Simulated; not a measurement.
## LaAu₂, a cell with some sites substituted

```
CELL_PARAMETERS angstrom
2.35496 4.20187 -0.09309
-2.28680 4.16252 -0.06035
-0.02585 -0.06994 3.78714
ATOMIC_POSITIONS crystal
La 0.01043 0.99237 0.00775
Au 0.35369 0.31953 0.49941
Au 0.64225 0.67609 0.50267
```

Single point with a composed functional ({exchange: {rpw86: 0.71, pbe: 0.29}, correlation: pbesol}), no spin polarisation. Cutoff 420 eV, PAW datasets, 5×5×5 Γ-centred k mesh, fermi-dirac filling (width 0.1 eV).

Question: Which element gives electrons and which takes them?

Answer: Bader charges in e: La +1.56, Au -0.78. In the mean La gives up most and Au takes most.

Question: Which atom feels the largest force, and which way?

Answer: The largest is on Au3: 1.32 eV/Å, components (1.32, 0.08, 0.08). It makes 142° with the line to a nearest neighbour, Au2 at 2.60 Å, pointing away from it.

Question: Is there a gap?

Answer: It is a metal, with about 2.4 states/eV a cell as the mean within 0.25 eV of the Fermi level, mostly La d (54 %).

Question: Is the cell too large or too small?

Answer: The pressure is 7.5 GPa (compression positive), so with the atoms held at these fractions the cell would first expand; the forces are large, so a full relaxation may end otherwise. The principal stresses 3.4, 5.9, 13.2 GPa differ, so its shape would change too.

Question: What do density and ELF say about some of the short contacts?

Answer: Au–Au at 2.60 Å: least valence density 0.48 e/Å³ and ELF 0.25 there. La–Au at 3.15 Å: least valence density 0.20 e/Å³ and ELF 0.17 there. Both are smooth PAW fields, read partly inside the augmentation spheres.

Origin: a cell with some sites substituted, so it need not be a known compound. Caveats: the k mesh is coarse if the cell is a metal; forces of this functional can be a tenth off on these datasets; f levels without a U or exact exchange are poorly placed.

Timing: the run behind this (3 atoms in its input) needed 49 s of wall time on one thread (processor not recorded). The program was a development build.
